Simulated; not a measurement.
# Rb2O: the band gap up the ladder of functionals

The task here is to estimate one member of a computed series from the others.

The runs shown are made with an electronic-structure code. PAW datasets, plane waves. Spin-unpolarised throughout; all numbers are computed.

## Starting point

The cell was relaxed beforehand with r2SCAN.

Space group Fm-3m (No. 225), cubic; a = 6.749 Å in the conventional setting, 25.62 Å³ an atom. Around O lie 8 Rb at 2.92 Å; around Rb lie 4 O at 2.92 Å.

Structure file:

Space group Fm-3m (No. 225). a = 6.749 Å, b = 6.749 Å, c = 6.749 Å, α = 90.00°, β = 90.00°, γ = 90.00°
```tsv
atom	site	symmetry	x	y	z
O	4a	m-3m	0.0000	0.0000	0.0000
Rb	8c	-43m	0.2500	0.7500	0.7500
```

Set-up of the first run:

The input, input.yaml:

```yaml
crystal:
  lattice:
    - [0.0, 3.3746737284, 3.3746737284]
    - [3.3746737284, 0.0, 3.3746737284]
    - [3.3746737284, 3.3746737284, 0.0]
  atoms:
    - { symbol: O, position: [0.0, 0.0, 0.0] }
    - { symbol: Rb, position: [0.25, 0.25, 0.25] }
    - { symbol: Rb, position: [0.75, 0.75, 0.75] }
kpoints:
  mp_grid: { grid: [6, 6, 6] }
  band_path:
    path:
      - [[0.0, 0.0, 0.0], [0.5, 0.0, 0.5], [0.625, 0.25, 0.625]]
      - [[0.375, 0.375, 0.75], [0.0, 0.0, 0.0], [0.5, 0.5, 0.5], [0.5, 0.25, 0.75], [0.5, 0.0, 0.5]]
    npoints: 10
hamiltonian:
  xc: pbe
scf:
  occupations: { method: fermi_dirac, width: 0.02 }
  n_extra_bands: 4
output:
  forces: true
  stress: true
  eigenvalues: true
```

Steps of the session up to this table: Band structure with PBE; r2SCAN; HSE06; PBE+SOC at the same geometry; PBE0; LDA; One-shot GW from PBE; G0W0 on PBE; DDH-PBE0; HSE06+SOC; Hartree-Fock; r2SCANh at the same geometry.

One table of the session follows, with a row left open; its other results are not shown here.

```
                     level  gap (eV)
                       PBE      1.49
                    r2SCAN      1.82
                     HSE06      2.68
                   PBE+SOC      1.48
                      PBE0      3.40
                       LDA      1.28
G0W0@PBE (229 empty bands)         ?
G0W0@PBE (569 empty bands)      2.57
                  DDH-PBE0      3.69
                 HSE06+SOC      2.68
              Hartree-Fock      9.55
                   r2SCANh      2.50
```

**Question.** Estimate the row for G0W0@PBE (229 empty bands).

The run gave: gap (eV): 2.42. In the column «gap (eV)» it lies between r2SCAN (1.82) and r2SCANh (2.50).

Meshes: PBE 6×6×6, r2SCAN 6×6×6, HSE06 4×4×4, PBE+SOC 6×6×6, PBE0 4×4×4, LDA 6×6×6, DDH-PBE0 4×4×4, HSE06+SOC 4×4×4, Hartree-Fock 4×4×4, r2SCANh 4×4×4

What this shows: The gap runs from 1.28 eV (LDA) to 9.55 eV (Hartree-Fock). PBE reaches 58 % of the G0W0@PBE value, and r2SCAN 71 %. PBE0 lies 0.72 eV above HSE06, which differs from it by screening the long-range exchange. Hartree-Fock lies above G0W0@PBE by 7.0 eV. G0W0 values are finite-basis, finite-mesh values.

Limits of these values: Warnings in the runs' records: stress exchange threshold loose, stress scf threshold loose.

Timing: 12 timed runs behind this (inputs of 3 atoms) took 2.1 s to 10 min of wall time each (median 48 s), on 2 threads (processor not recorded). Of these: LDA single point, 2.1 s; PBE band structure, 3.2 s; r2SCAN single point, 5 s; PBE0 single point, 42 s; HSE06 single point, 43 s; r2SCANh single point, 59 s. This isn't a like-for-like benchmark. The program was a development build.
